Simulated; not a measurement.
SbRu, DFT, PBE, all-electron LAPW, scalar-relativistic, run on 1 thread of Arm Neoverse V2 on a shared host.

The cell was built from the rocksalt type and relaxed in the same program; it needn't be a known or the stable phase. The listed cell was then made from it by scaling, straining or moving an atom.

Command: `dft run input.yaml --threads 1 --pin off --max-ram 2048MiB --backend cpu --events-out ev --progress --plain --runs-dir out`

```yaml
crystal:
  lattice:
    - [0.0269424626, 2.6942462633, 2.6942462633]
    - [2.6942462633, 0.0269424626, 2.6942462633]
    - [2.7211887259, 2.7211887259, 0.0]
  atoms:
    - { symbol: Ru, position: [0.0, 0.0, 0.0] }
    - { symbol: Sb, position: [0.5, 0.5, 0.5] }
kpoints:
  mp_grid: { grid: [12, 12, 12] }
scf:
  occupations: { method: fermi_dirac, width: 0.08 }
hamiltonian:
  xc: pbe
  pseudopotentials: { kind: all_electron, lapw: { basis_error: 0.0005 } }
output:
  forces: true
  stress: true
  eigenvalues: true
```

**Question.** How large is the problem that the program sets up?

**Answer.** 280 irreducible k-points, 459 plane waves at Γ, 33 bands.

**Question.** About how long does it take, and how much memory does it use?

**Answer.** 94 s of wall time for 9 SCF iterations, with a peak of 1.2 GiB. Times on shared machines scatter by tens of per cent.

**Question.** And the same cell and mesh by PAW with the default files, asked for forces, stress, eigenvalues, efg, write_density, write_potential, elf, on the same hardware?

**Answer.** 13 s, peak memory 0.48 GiB.

**Question.** And the same cell and mesh by crystal-made all-electron datasets, asked for forces, stress, eigenvalues, efg, on the same hardware?

**Answer.** 38 s, peak memory 0.92 GiB.
